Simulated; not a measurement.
These are results of DFT PBE, scalar-relativistic, plane waves, PAW, and for the lanthanide a 4f-in-core norm-conserving potential, in the program, not measurements. Settings: cutoff 690 eV, Γ-centred meshes spaced at most about 0.3 Å⁻¹, and about 0.25 Å⁻¹ or finer for metals (2π included), Gaussian smearing. No spin polarisation.

The zero of energy is the elements' standard structures at the same level (F₂ as a molecule); no fitted shifts are applied.

These are static total energies at zero pressure. Larger cells and other orderings weren't all tried, so the list isn't exhaustive. No dispersion correction is applied, so the spacing and binding between layers, chains or molecules are poorly described. An odd number of valence electrons (the lanthanide is held trivalent, its 4f shell in the core) allows no gap without spin; another valence of the lanthanide, a larger cell or a magnetic state could open one. The cell is a metal run without spin; a magnetic state may lie lower.

A search for HoGeF4 gave 4 distinct relaxed structures. Coordination counts F atoms around Ge and Ho (those within 1.25 times the shortest such distance or 1.15 times the sum of covalent radii, 1.27 where that leaves under three; a plus sign parts nearer from farther groups; the shortest distance is added where it exceeds 1.18 times the sum of covalent radii). Cells relaxed within their symmetry can be saddle points.

Question: Which structure of HoGeF4 came out lowest?

Answer: The one with space group Cmmm (No. 65), reached from: NbMoO4 type (Cmmm). It has a = 7.619 Å, b = 11.180 Å, c = 3.449 Å, 24.5 Å³/atom, no gap on the mesh. Around Ho lie 6 F at 2.17 Å; Ge is surrounded by 4 F at 2.38 Å; around F on a site of symmetry 2mm lie 1 Ho at 2.17 Å and 2 Ge at 2.38 Å; F on a site of symmetry m2m is surrounded by 2 Ho at 2.17 Å. Its energy over the elements is −2.85 eV/atom. A negative formation energy is needed for stability but isn't enough: competing phases decide. An observed structure of this formula, if there is one, may be missing.

```xyz
6
Lattice="3.8094 -5.5902 0.0000 3.8094 5.5902 0.0000 0.0000 0.0000 3.4493" Properties=species:S:1:pos:R:3 pbc="T T T"
Ho    3.8094    0.0000    1.7246
Ge    0.0000    0.0000    0.0000
F     1.6344    0.0000    1.7246
F     5.9844    0.0000    1.7246
F     3.8094   -1.3238    0.0000
F     3.8094    1.3238    0.0000
```

Question: How much higher is the F-43m structure with 12.8 Å³/atom and coordination Ho 12, Ge 12 from 2.8 Å (reached from: ZrZnNi4 type (F-43m))?

Answer: 1.40 eV/atom. It has no gap on its mesh.

Question: How much higher is the P4/mmm structure with 17.1 Å³/atom and coordination Ho 2, Ge 2+8 from 2.4 Å (reached from: random cell)?

Answer: 1.00 eV/atom. It has no gap on its mesh.

Some types were kept out of the candidates beforehand, so the set may lack a known form.

The lanthanide is trivalent by construction, without f bands, f moments or other valences. The reference runs of the other elements, and any phases without the lanthanide, used 420 eV, which shifts energies against them by under 10 meV/atom. The lanthanide's reference is the lowest of its hcp, dhcp and fcc cells.
